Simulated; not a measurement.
# Mg started at a second open point in rocksalt PbS, 65 atoms, charge +2

All numbers come from an electronic-structure code (PAW, plane waves, no spin–orbit coupling) at the single k point (¼, ¼, ¼) without its symmetry partners. The atoms were relaxed with PBEsol in a fixed cell; other functionals are single points on those atoms unless said otherwise. The valence top and gap of the host come from its small cell on a dense mesh, with the band extrema sought between the mesh points, lined up by the mean potential, PBEsol gap 0.19 eV, r²SCAN gap 0.55 eV. The charge correction uses an assumed dielectric constant of 170.

Cell: a = 11.800 Å, b = 11.800 Å, c = 11.800 Å, α = 90.00°, β = 90.00°, γ = 90.00°.

Nearest atoms after relaxation, from the placed atom (for vacancies from the middle of the vacant sites): S at 2.46 Å, S at 2.46 Å, S at 2.46 Å, S at 2.48 Å, Pb at 3.00 Å, Pb at 3.00 Å, Pb at 3.00 Å, Pb at 3.00 Å.

Chemical potentials μ are those of reference phases of the elements at zero temperature by the same functional (the usual solids, diamond for C, grey Sn, and the molecules H2, N2, O2, F2, Cl2, Br2 and S8).

```csv
functional,E(defect) − E(host) − Σ nμ + q·E_VBM (eV),monopole (eV),alignment (eV),formation energy at E_F = VBM (eV),moment (μB),"wall time, shared host"
PBEsol,-0.90,0.04,0.14,-0.72,0 (no spin),14 s on NVIDIA H100 (relaxation)
r²SCAN,-0.90,0.04,0.14,-0.72,0 (no spin),8 s on NVIDIA H100
```

(1) How does the monopole term follow by hand for this cubic cell?

All elements are taken at their own reference at once; growth conditions shift these energies, within the limits that competing phases set.

One k point and a cell of this size can leave errors of several tenths of an eV in such numbers.

## Answers

(1) q²·α·e²/(4πε₀)/(2εL) with the Madelung constant α = 2.837 and e²/4πε₀ = 14.40 eV·Å: 4 × 2.837 × 14.40 / (2 × 170 × 11.800) = 0.04 eV.
